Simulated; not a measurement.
# YPb3: the cost of one run

Program: an electronic-structure code. Level of theory: reference: DFT r2SCAN, plane waves, PAW, scalar-relativistic, no spin polarisation. These are calculated values, not measurements.

**1. The structure to begin with**

Symmetry: P1, No. 1, triclinic system. The conventional cell has a = 4.835 Å, b = 6.869 Å, c = 6.990 Å, α = 88.92°, β = 89.47°, γ = 89.51°. Around Pb (site symmetry 1) lie 1 Y at 3.03 Å and 3 Pb at 3.22 to 3.31 Å. Pb (site symmetry 1) has 2 Pb at 2.82 to 3.04 Å and 1 Y at 2.86 Å as nearest neighbours. Pb (site symmetry 1) has 3 Y at 3.07 to 3.57 Å and 8 Pb at 3.21 to 3.66 Å as nearest neighbours. Pb (site symmetry 1) is surrounded by 4 Pb at 2.82 to 3.34 Å and 2 Y at 3.15 to 3.17 Å. Pb (site symmetry 1) is surrounded by 2 Y at 2.98 to 3.31 Å and 5 Pb at 3.04 to 3.39 Å. Pb (site symmetry 1) has 4 Pb at 3.11 to 3.32 Å and 2 Y at 3.20 to 3.46 Å as nearest neighbours. Around Y (site symmetry 1) lie 6 Pb at 2.86 to 3.31 Å. Around Y (site symmetry 1) lie 11 Pb at 3.03 to 3.70 Å.

Coordinates:

```
Pb Y
1.0
     4.90280   -0.02938   -4.81096
    -0.03052    4.83444   -0.00114
     4.98802   -0.03166    4.89618
Pb Y
6 2
Cartesian
  4.6956 2.1321 2.1670
  4.7098 2.4357 -2.7299
  7.1926 -0.0172 -2.4020
  2.8271 4.5153 -2.4100
  2.1610 2.5495 0.1621
  7.1660 2.6804 0.0378
  5.0705 0.3026 -4.5963
  4.8921 0.0685 -0.0389
```

**2. Baseline**

input.yaml reads:

```yaml
crystal:
  lattice:
    - [4.90279968, -0.02938156, -4.81095993]
    - [-0.03051858, 4.83443507, -0.00113702]
    - [4.98802047, -0.0316556, 4.89617971]
  atoms:
    - { symbol: Pb, position: [0.255111, 0.447106, 0.693362] }
    - { symbol: Pb, position: [0.765595, 0.50975, 0.194834] }
    - { symbol: Pb, position: [0.983252, 0.005534, 0.475562] }
    - { symbol: Pb, position: [0.541593, 0.93754, 0.040165] }
    - { symbol: Pb, position: [0.205169, 0.530156, 0.234826] }
    - { symbol: Pb, position: [0.728684, 0.563606, 0.723861] }
    - { symbol: "Y", position: [0.995006, 0.068893, 0.038947] }
    - { symbol: "Y", position: [0.503094, 0.020415, 0.48639] }
kpoints:
  mp_grid: { grid: [3, 4, 3], shift: [0.0, 0.5, 0.5] }
magnetization:
  spin_polarized: false
scf:
  occupations: { method: cold, width: 0.0207 }
hamiltonian:
  pseudopotentials: { kind: paw }
  xc: r2scan
basis:
  ecutwfc: 500
output:
  forces: true
  stress: true
  eigenvalues: true
```

The run is started by

```sh
dft run input.yaml --threads 1 --pin off --max-ram 2560MiB --backend cpu --events-out ev --progress --plain --runs-dir out
```

What time and memory should one allow on 1 thread of Intel Xeon Platinum 8375C at 2.90GHz (Ice Lake), shared host?

About 41 s, with a peak of 0.95 GiB.
